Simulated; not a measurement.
MoSe₂, DFT, PBE, all-electron PAW with datasets made for the crystal, scalar-relativistic, run on 1 thread of Arm Neoverse V1 on a shared host.

The structure comes from a relaxation in the same program, started in the fluorite type, and has space group Fm-3m. Whether it is a known phase or the ground state wasn't checked.

Command: `dft run input.yaml --threads 1 --pin off --max-ram 3072MiB --backend cpu --events-out ev --progress --plain --runs-dir out`

```yaml
crystal:
  lattice:
    - [0.0, 3.0989254313, 3.0989254313]
    - [3.0989254313, 0.0, 3.0989254313]
    - [3.0989254313, 3.0989254313, 0.0]
  atoms:
    - { symbol: Mo, position: [0.0, 0.0, 0.0] }
    - { symbol: Se, position: [0.25, 0.25, 0.25] }
    - { symbol: Se, position: [0.75, 0.75, 0.75] }
kpoints:
  mp_grid: { grid: [10, 10, 10] }
  band_path:
    path:
      - [0.0, 0.0, 0.0]
      - [0.5, 0.0, 0.5]
      - [0.625, 0.25, 0.625]
      - [0.375, 0.375, 0.75]
      - [0.0, 0.0, 0.0]
      - [0.5, 0.5, 0.5]
      - [0.5, 0.25, 0.75]
      - [0.5, 0.0, 0.5]
    npoints: 8
scf:
  occupations: { method: fermi_dirac, width: 0.05 }
hamiltonian:
  xc: pbe
  pseudopotentials: { kind: all_electron, datasets: crystal }
output:
  forces: true
  stress: true
  eigenvalues: true
  efg: { contact_densities: true }
```

Question: How large is the problem that the program sets up?

Answer: 47 irreducible k-points, 725 plane waves at Γ, 15 bands.

Question: Estimate the wall time.

Answer: 27 s of wall time for 11 SCF iterations. Times on shared machines scatter by tens of per cent.

Question: And the same cell and mesh by LAPW (all electrons), asked for forces, stress, eigenvalues, populations, dos and the same band path, on the same hardware?

Answer: 58 s.

Question: And the same cell and mesh by PAW with the default files, asked for forces, stress, eigenvalues, efg, populations, bader, dos, write_density, write_potential, elf and the same band path, on the same hardware?

Answer: 26 s.
